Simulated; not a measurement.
Computed with DFT PBE, scalar-relativistic, plane waves, PAW. Cutoff 420 eV, Γ-centred meshes of about 0.25 Å⁻¹ or finer for metals and 0.3 Å⁻¹ for insulators (2π included), Gaussian smearing. No spin polarisation.

These are static total energies at zero pressure.

Compare these two cells of BeCd4Te, each relaxed at this level.

A.

```cif
data_structure
_symmetry_space_group_name_H-M 'P3m1'
_symmetry_Int_Tables_number 156
_cell_length_a 3.8080
_cell_length_b 3.8080
_cell_length_c 11.6342
_cell_angle_alpha 90.000
_cell_angle_beta 90.000
_cell_angle_gamma 120.000
_cell_volume 146.10
loop_
_atom_site_label
_atom_site_type_symbol
_atom_site_symmetry_multiplicity
_atom_site_Wyckoff_symbol
_atom_site_fract_x
_atom_site_fract_y
_atom_site_fract_z
_atom_site_occupancy
Be1 Be 1 b 0.33333 0.66667 0.08479 1
Cd1 Cd 1 c 0.66667 0.33333 0.24150 1
Cd2 Cd 1 a 0.00000 0.00000 0.42275 1
Cd3 Cd 1 b 0.33333 0.66667 0.60094 1
Cd4 Cd 1 c 0.66667 0.33333 0.77807 1
Te1 Te 1 a 0.00000 0.00000 0.99894 1
```

B.

```cif
data_structure
_symmetry_space_group_name_H-M 'Cmmm'
_symmetry_Int_Tables_number 65
_cell_length_a 8.9685
_cell_length_b 9.1062
_cell_length_c 4.1353
_cell_angle_alpha 90.000
_cell_angle_beta 90.000
_cell_angle_gamma 90.000
_cell_volume 337.72
loop_
_atom_site_label
_atom_site_type_symbol
_atom_site_symmetry_multiplicity
_atom_site_Wyckoff_symbol
_atom_site_fract_x
_atom_site_fract_y
_atom_site_fract_z
_atom_site_occupancy
Be1 Be 2 c 0.50000 0.00000 0.50000 1
Cd1 Cd 4 h 0.76115 0.00000 0.50000 1
Cd2 Cd 4 i 0.50000 0.16961 0.00000 1
Te1 Te 2 a 0.00000 0.00000 0.00000 1
```

Question: Which would you expect to be lower, and how large is the difference?

Answer: A is lower, by 100 meV/atom. A has space group P3m1 (No. 156), 24.4 Å³/atom and no gap on its mesh; B has space group Cmmm (No. 65), 28.1 Å³/atom and no gap. Counting Be or Cd atoms around Te (for each partner element, those within 1.25 times its shortest distance or 1.15 times the sum of covalent radii, where it is the nearest in units of that sum or under 1.3; a plus sign parts groups by distance over the sum of covalent radii), A has Te 3+6 and B has Te 6. The denser one is the lower, and pressure would at first widen the difference. Even the lower one lies +0.09 eV/atom against the reference forms of the elements (uncorrected), so neither is stable at this level. Both come from trial cells of a structure search, whose lowest cell (P4/nmm, 26.5 Å³/atom) lies 71 meV/atom below the lower of the two.

Spin–orbit coupling, which can matter for Te, is left out. Cells relaxed within their symmetry can be saddle points. Some types were kept out of the candidates beforehand, so the set may lack a known form.

Time and hardware: 3 of the runs behind this (PBE cell relaxation; inputs of 6 to 12 atoms) took 84 s to 5.1 min of wall time each, on one thread of Intel Xeon 6975P-C (Granite Rapids). Launch command: `dft run input.yaml --threads 1 --pin off --max-ram 2560MiB --backend cpu --events-out ev --progress --plain --runs-dir out`. The hosts were shared with other jobs. The program was a development build.
